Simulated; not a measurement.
Input of a run:

The input input.yaml:

```yaml
crystal:
  lattice:
    - [3.30628789, 0.0, 0.0]
    - [0.0, 3.35484189, 0.0]
    - [0.0, 0.0, 2.94334259]
  atoms:
    - { symbol: Zr, position: [0.0, 0.5, 0.14302014] }
    - { symbol: B, position: [0.5, 0.0, 0.76846692] }
hamiltonian:
  xc: pbe
  pseudopotentials: { kind: paw }
kpoints:
  mp_grid: { grid: [8, 8, 9] }
scf:
  occupations: { method: fermi_dirac, width: 0.05 }
output:
  forces: true
  stress: true
  eigenvalues: true
```

Potentials or basis: built-in PAW.

Run with:

```sh
$ dft run input.yaml --threads 2 --pin off --max-ram 5632MiB --backend cpu --events-out ev --progress --plain --runs-dir out
```

Task: Predict the pressure.

Result: -16.1 GPa.

Task: Estimate the largest force.

Result: 0.204 eV/Å.

Task: What does it give for the band gap on the k mesh?

Result: None (metal or under the smearing width).

Stress tensor (GPa, compression positive):
```
-16.20   0.00   0.00
  0.00 -15.26   0.00
  0.00   0.00 -16.98
```

Caveat: so large a pressure means that the cell lies far from this level's equilibrium, or that cutoff or potentials fall short.
